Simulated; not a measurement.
## BeB2: rattling a relaxed structure

It was reached by relaxing an invented guess, and it needn't be the stable form of this composition.

All numbers below come from an electronic-structure code, DFT PBE, scalar-relativistic, plane waves, PAW. Cutoff 420 eV; k points 18×18×16 on the computed 3-atom cell (Γ-centred); Gaussian smearing, width 0.10 eV; no spin polarisation.

The cell below (3 atoms, space group P4/mmm (No. 123)) is relaxed within its symmetry.

```
CELL_PARAMETERS angstrom
2.66321 0.00000 0.00000
0.00000 2.66321 0.00000
0.00000 0.00000 3.08194
ATOMIC_POSITIONS crystal
Be 0.00000 0.00000 0.50000
B 0.50000 0.00000 0.00000
B 0.00000 0.50000 0.00000
```

For the test a repeat of it with 6 atoms (edges 2.66, 3.08, 5.33 Å) was strained at random (σ = 1.5 % a component), the atoms were moved at random (σ = 0.05 Å), and all was relaxed again on a coarse 8×8×4 mesh (in the run’s order of axes) with 0.20 eV smearing, with no symmetry imposed.

Task: Does it come back?

Result: It doesn't return. The energy falls by 698 meV/atom on that mesh, the volume changes by 5.3 %, and the end has space group Cmcm (No. 63) at a loose tolerance. Relaxed again on a 14×14×8 mesh with 0.10 eV smearing, the new structure lies 697 meV/atom below the first (mesh in the axes of the run's cell; the cell below is made exact in the group named). Space group Cmcm (No. 63), orthorhombic, a = 2.970 Å, b = 6.048 Å, c = 5.129 Å. Around Be lie 8 B at 1.93–2.08 Å; B is surrounded by 1 B at 1.65 Å, 2 B at 1.76 Å and 4 Be at 1.93–2.08 Å.

```
CELL_PARAMETERS angstrom
1.48495 -3.02385 0.00000
1.48495 3.02385 0.00000
0.00000 0.00000 5.12934
ATOMIC_POSITIONS crystal
Be 0.58884 0.41116 0.25000
Be 0.41116 0.58884 0.75000
B 0.72776 0.27224 0.91084
B 0.27224 0.72776 0.41084
B 0.27224 0.72776 0.08916
B 0.72776 0.27224 0.58916
```

Wall times, where recorded: PBE single point (6 atoms), 0.94 s; PBE cell relaxation (3 runs, 3 to 6 atoms), 9.4 s to 1.9 min each. They ran on one thread of AMD EPYC 9R45 (Zen 5). Launch command: `dft run input.yaml --threads 1 --pin off --max-ram 2560MiB --backend cpu --events-out ev --progress --plain --runs-dir out`. Each time covers all that its run computed. The hosts were shared with other jobs. The program was a development build.
